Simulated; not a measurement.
ZnSe built on the zincblende prototype, relaxed with r2SCAN in a PAW code: it is cubic, F-43m (No. 216); conventional cell a = 5.665 Å, 22.72 Å³ an atom. Zn has 4 Se at 2.45 Å; Se has 4 Zn at 2.45 Å. It was then strained (epitaxial in the plane normal to [111]), atoms relaxed again within the symmetry left. Unstrained, HSE06 gives 2.422 eV (Γ, 6×6×6 mesh), and the band edges keep their places in every row. The normal direction was relaxed to zero stress. Only one sign of strain is shown, since it lowers the symmetry, and equivalent edge states can then move with another slope on the other side. Stress is positive in compression. (Simulation; spin polarisation is off.)

Axes as in this cell:
```yaml
crystal:
  lattice:
    - [0.00000, 2.83242, 2.83242]
    - [2.83242, 0.00000, 2.83242]
    - [2.83242, 2.83242, 0.00000]
  atoms:
    - { symbol: Zn, position: [0.00000, 0.00000, 0.00000] }
    - { symbol: Se, position: [0.25000, 0.25000, 0.25000] }
```

| strain (%) | ε | ΔE_g, HSE06 (eV) | Δin-plane stress (σ_xx − σ_xy), r2SCAN (GPa) |
| --- | --- | --- | --- |
| +1.0 | +0.0100 | -0.127 | -1.33 |
| +2.0 | +0.0200 | -0.249 | -2.53 |
| +3.0 | +0.0300 | -0.366 | -3.64 |
| +4.0 | +0.0400 | -0.470 | -4.70 |
| +4.29 | +0.0429 | -0.498 | -4.97 |

Task: Fit ΔE_g = a x + b x² to these rows by least squares, with x = ε.

Result: The normal equations take Σx² = 4.840e-03, Σx³ = 1.790e-04, Σx⁴ = 6.927e-06, ΣxΔE = -5.739e-02 and Σx²ΔE = -2.110e-03, and give a = -13.25 eV, b = +37.6 eV; the largest residual is 0.002 eV.

Task: Fit the change of in-plane stress (σ_xx − σ_xy) in the same way.

Result: Δin-plane stress (σ_xx − σ_xy) = -135.9 x + (466) x² GPa. The slope, 136 GPa, is the biaxial modulus of the film.

Task: Predict the withheld row at +1.48 % (x = +0.0148).

Result: ΔE_g ≈ -13.25 × (+0.0148) + (37.6) × (+0.0148)² = -0.188 eV, and Δin-plane stress (σ_xx − σ_xy) ≈ -1.91 GPa. The runs give -0.186 eV and -1.91 GPa, off by +0.002 eV and 0.00 GPa.

The runs are scalar-relativistic, without spin-orbit coupling.

Wall time of the runs with 2 atoms in the input: r2SCAN single point (7 runs), 4.7 to 6 s each on 2 to 4 threads; HSE06 single point (7 runs), 26 to 90 s each on 2 to 4 threads, plus one NVIDIA H100 GPU for 4 of the runs. They ran on 2 to 4 threads of AMD EPYC 7R13 (Zen 3) or Intel Xeon at 2.5 GHz (Skylake/Cascade Lake), where recorded, plus one NVIDIA H100 GPU for 4 of the runs. Launch command of the longest: `dft run input.yaml --threads 4 --pin off --max-ram 4608MiB --backend cpu --events-out ev --progress --plain --runs-dir out`. This isn't a like-for-like benchmark. Some hosts were shared, and the program was a development build.
